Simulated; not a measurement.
Level of theory: DFT PBE, scalar-relativistic, plane waves, PAW. Settings: cutoff 420 eV, Γ-centred meshes spaced at most about 0.3 Å⁻¹ (2π included), Gaussian smearing. No spin polarisation.

All energies are static (0 K, no zero-point motion).

Compare these two cells of MgCd2Se3, each relaxed at this level.

A. Space group P-3m1 (No. 164), trigonal, a = 4.007 Å, c = 9.813 Å. Mg is surrounded by 6 Se at 2.78 Å; Cd has 6 Se at 2.85–2.86 Å; around Se on a site of symmetry 3m lie 3 Mg at 2.78 Å and 3 Cd at 2.86 Å; Se on a site of symmetry -3m is surrounded by 6 Cd at 2.85 Å.

B. Space group P3m1 (No. 156), trigonal, a = 4.344 Å, c = 21.162 Å. Mg on its first site has 4 Se at 2.60–2.62 Å; Mg on its second site is surrounded by 4 Se at 2.61–2.62 Å; Cd on its first site has 4 Se at 2.67–2.69 Å; Cd on its second site has 4 Se at 2.67–2.69 Å; Se on its first site has 4 Mg at 2.60–2.62 Å; 7 more sites not described.

Problem. Which would you expect to be lower, and how large is the difference?

Solution. B is lower, by 112 meV/atom. A has Mg and Cd ordered on rock salt sites, space group P-3m1 (No. 164), 22.7 Å³/atom and a gap of 0.19 eV on its mesh; B has Mg and Cd ordered on wurtzite sites, space group P3m1 (No. 156), 28.8 Å³/atom and a gap of 0.91 eV. Counting Se atoms around Cd and Mg (those within 1.25 times the shortest such distance or 1.15 times the sum of covalent radii, 1.27 where that leaves under three), A has Mg 6, Cd 6 and B has Mg 4, Cd 4. The lower one is the more open, so pressure narrows the difference. Both come from invented guesses.

Kohn–Sham gaps at this level usually fall short of measured ones. Cells relaxed within their symmetry can be saddle points.
